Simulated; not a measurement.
## Hf started on a B site in zincblende BAs, 64 atoms, charge +1

These are results of DFT, PBEsol, PAW, plane waves, not measurements.

Command:

```sh
dft run in.yaml --threads 8 --pin off --max-ram 118750MiB --runs-dir r --events-out ev --progress --plain --backend cuda --devices 0, --max-vram 170GiB
```

The input less its lattice and atoms:

```yaml
crystal:
  symmetry: { detect: false }
kpoints:
  mp_grid: { grid: [1, 1, 1], shift: [0.25, 0.25, 0.25] }
hamiltonian:
  xc: pbesol
total_charge: 1
scf:
  occupations: { method: fermi_dirac, width: 0.01 }
relax:
  f_tol: 0.03
  max_steps: 80
  escape_saddle: false
  adjacent_minimum: "off"
output:
  forces: true
  eigenvalues: true
  populations: true
  charged_corrections: { epsilon: 9.8 }
```

Start:

```
B Hf As
1.0
     9.53576    0.00000    0.00000
     0.00000    9.53576    0.00000
     0.00000    0.00000    9.53576
B Hf As
31 1 32
Direct
  0.00041 0.00165 0.00025
  0.00241 0.00214 0.50205
  0.00195 0.50057 0.99870
  0.00198 0.50152 0.50005
  0.50053 0.99699 0.99801
  0.50244 0.00250 0.50012
  0.49962 0.49966 0.00079
  0.24996 0.25095 0.99907
  0.25026 0.25106 0.49906
  0.24723 0.74972 0.00054
  0.25325 0.74987 0.49885
  0.75023 0.25024 0.99792
  0.74768 0.24888 0.49970
  0.75367 0.75176 0.00022
  0.75021 0.75042 0.50412
  0.24601 0.99985 0.24836
  0.25102 0.00082 0.74970
  0.25027 0.50102 0.25229
  0.24879 0.50007 0.74835
  0.75383 0.00300 0.24972
  0.74924 0.99749 0.75005
  0.75030 0.50067 0.24635
  0.75073 0.49910 0.75215
  0.99963 0.25040 0.24910
  0.00037 0.24682 0.75110
  0.99638 0.74769 0.24800
  0.99878 0.74744 0.75157
  0.50076 0.25195 0.24733
  0.49815 0.24587 0.74472
  0.49763 0.75380 0.24905
  0.49996 0.75149 0.75363
  0.50119 0.49865 0.50046
  0.12357 0.12808 0.12689
  0.12387 0.12628 0.62213
  0.12387 0.62563 0.12285
  0.12714 0.62890 0.62455
  0.62346 0.12469 0.12580
  0.62376 0.12928 0.62338
  0.62600 0.62532 0.12524
  0.62730 0.62288 0.62450
  0.37619 0.37727 0.12529
  0.37480 0.37440 0.62533
  0.37470 0.87725 0.12637
  0.37607 0.87354 0.62667
  0.87323 0.37752 0.12509
  0.87229 0.37673 0.62196
  0.87439 0.87467 0.12436
  0.87528 0.87620 0.62806
  0.37635 0.12347 0.37822
  0.37303 0.12691 0.87184
  0.37327 0.62541 0.37352
  0.37956 0.62544 0.87555
  0.87701 0.12644 0.37275
  0.87452 0.12281 0.87826
  0.87296 0.62629 0.37508
  0.87512 0.62874 0.87501
  0.12552 0.37527 0.37355
  0.12534 0.37790 0.87289
  0.12193 0.87321 0.37515
  0.12543 0.87323 0.87131
  0.62120 0.37690 0.37482
  0.62006 0.37772 0.87736
  0.62815 0.87576 0.37543
  0.62466 0.87487 0.87588
```

Steps:

```json
{"step": "start", "energy less the first (eV)": "0.000", "largest force component (eV/Å)": "8.893"}
{"step": "1", "energy less the first (eV)": "-6.279", "largest force component (eV/Å)": "3.764"}
{"step": "2", "energy less the first (eV)": "-8.774", "largest force component (eV/Å)": "1.235"}
{"step": "3", "energy less the first (eV)": "-9.110", "largest force component (eV/Å)": "0.851"}
{"step": "4", "energy less the first (eV)": "-9.336", "largest force component (eV/Å)": "0.784"}
{"step": "5", "energy less the first (eV)": "-9.646", "largest force component (eV/Å)": "0.769"}
{"step": "6", "energy less the first (eV)": "-9.950", "largest force component (eV/Å)": "0.416"}
{"step": "7", "energy less the first (eV)": "-10.019", "largest force component (eV/Å)": "0.424"}
{"step": "8", "energy less the first (eV)": "-10.081", "largest force component (eV/Å)": "0.085"}
{"step": "9", "energy less the first (eV)": "-10.085", "largest force component (eV/Å)": "0.069"}
{"step": "10", "energy less the first (eV)": "-10.086", "largest force component (eV/Å)": "0.006"}
```

A structure on the way, about -8.77 eV from the start:

```xyz
64
Lattice="9.5358 0.0000 0.0000 0.0000 9.5358 0.0000 0.0000 0.0000 9.5358" Properties=species:S:1:pos:R:3 pbc="T T T"
B     0.0036    0.0055    9.5335
B     0.0019    0.0073    4.7801
B     9.5357    4.7751    9.5282
B     0.0037    4.7731    4.7707
B     4.7736    9.5333    9.5267
B     4.7786    0.0085    4.7697
B     4.7707    4.7686    9.5354
B     2.3730    2.3812    9.5334
B     2.3341    2.3417    4.7687
B     2.3705    7.1632    9.5292
B     2.3240    7.2178    4.7780
B     7.1570    2.3752    9.5284
B     7.2082    2.3188    4.7894
B     7.1715    7.1722    9.5318
B     7.1974    7.2040    4.7829
B     2.3618    0.0122    2.3714
B     2.3759    9.5340    7.1572
B     2.3395    4.7729    2.3367
B     2.3146    4.7768    7.2052
B     7.1696    0.0063    2.3743
B     7.1583    0.0011    7.1625
B     7.2029    4.7862    2.3094
B     7.2012    4.7643    7.2046
B     9.5344    2.3809    2.3695
B     9.5279    2.3674    7.1612
B     9.5182    7.1566    2.3705
B     9.5308    7.1608    7.1630
B     4.7622    2.3456    2.3296
B     4.7826    2.3009    7.2067
B     4.7831    7.2317    2.3032
B     4.7734    7.2014    7.2005
Hf    4.7059    4.7694    4.6996
As    1.1849    1.2022    1.1897
As    1.1656    1.1717    5.9673
As    1.1609    5.9733    1.1579
As    1.1823    5.9778    5.9647
As    5.9654    1.1694    1.1671
As    5.9673    1.1866    5.9670
As    5.9708    5.9743    1.1692
As    6.1215    6.1035    6.1116
As    3.5765    3.5821    1.1776
As    3.4164    3.4001    6.1724
As    3.5628    8.3943    1.1548
As    3.5790    8.3596    5.9691
As    8.3693    3.5785    1.1559
As    8.3555    3.5741    5.9682
As    8.3499    8.3543    1.1835
As    8.3666    8.3768    5.9796
As    3.5751    1.1804    3.5808
As    3.5644    1.1597    8.3726
As    3.3840    6.1984    3.3742
As    3.5819    5.9694    8.3562
As    8.3830    1.1654    3.5667
As    8.3476    1.1858    8.3565
As    8.3484    5.9699    3.5757
As    8.3689    5.9804    8.3650
As    1.1819    3.5790    3.5702
As    1.1563    3.5726    8.3692
As    1.1461    8.3803    3.5670
As    1.1867    8.3492    8.3399
As    6.1631    3.3976    3.3981
As    5.9563    3.5750    8.3615
As    5.9772    8.3637    3.5737
As    5.9704    8.3694    8.3648
```

End:

```xyz
64
Lattice="9.5358 0.0000 0.0000 0.0000 9.5358 0.0000 0.0000 0.0000 9.5358" Properties=species:S:1:pos:R:3 pbc="T T T"
B     0.0083    0.0140    0.0069
B     9.5217    9.5275    4.7921
B     9.5219    4.7993    9.5206
B     0.0059    4.7974    4.7905
B     4.7937    9.5275    9.5206
B     4.7918    0.0115    4.7906
B     4.7919    4.7975    0.0044
B     2.3921    2.3978    0.0262
B     2.3736    2.3792    4.8297
B     2.3900    7.1822    0.0079
B     2.3128    7.2700    4.8112
B     7.1766    2.3955    0.0080
B     7.2640    2.3186    4.8114
B     7.1568    7.1625    9.5189
B     7.1115    7.1171    4.7692
B     2.3922    0.0334    2.3908
B     2.3900    0.0146    7.1755
B     2.3738    4.8357    2.3723
B     2.3128    4.8183    7.2631
B     7.1768    0.0149    2.3883
B     7.1567    9.5262    7.1553
B     7.2642    4.8185    2.3117
B     7.1115    4.7761    7.1102
B     0.0278    2.3978    2.3908
B     0.0089    2.3955    7.1756
B     0.0091    7.1826    2.3883
B     9.5207    7.1622    7.1552
B     4.8296    2.3792    2.3722
B     4.8126    2.3185    7.2633
B     4.8129    7.2700    2.3117
B     4.7703    7.1172    7.1102
Hf    4.1721    4.1780    4.1709
As    1.2043    1.2099    1.2029
As    1.1755    1.1811    5.9872
As    1.1758    5.9937    1.1745
As    1.1954    5.9857    5.9788
As    5.9879    1.1814    1.1745
As    5.9799    1.2011    5.9790
As    5.9802    5.9859    1.1942
As    5.8298    5.8356    5.8287
As    3.6081    3.6138    1.1910
As    3.4269    3.4326    6.3326
As    3.5933    8.4094    1.1590
As    3.5889    8.3733    5.9863
As    8.4037    3.5989    1.1590
As    8.3677    3.5946    5.9864
As    8.3500    8.3557    1.1841
As    8.3168    8.3225    5.9573
As    3.6079    1.1982    3.6072
As    3.5931    1.1658    8.4026
As    3.4267    6.3394    3.4254
As    3.5890    5.9933    8.3663
As    8.4038    1.1659    3.5918
As    8.3499    1.1913    8.3488
As    8.3679    5.9935    3.5877
As    8.3169    5.9642    8.3155
As    1.1926    3.6136    3.6071
As    1.1601    3.5987    8.4026
As    1.1600    8.4097    3.5917
As    1.1857    8.3555    8.3488
As    6.3333    3.4322    3.4251
As    5.9877    3.5947    8.3663
As    5.9878    8.3736    3.5878
As    5.9586    8.3225    8.3155
```

Self-consistency was reached.

Time: 8.1 s of wall time on one NVIDIA GB200 with 8 processor threads, on a host shared with other runs; peak host memory 1.9 GiB.

(1) How much energy did the relaxation gain, and which atom moved most?

The one k point has no symmetry partners, which can distort the end along one axis.

Results:

(1) 10.09 eV in 10 steps, from a start with small random displacements; atom 32 (Hf) moved 1.03 Å, the median atom 0.05 Å (drift of the whole cell removed).
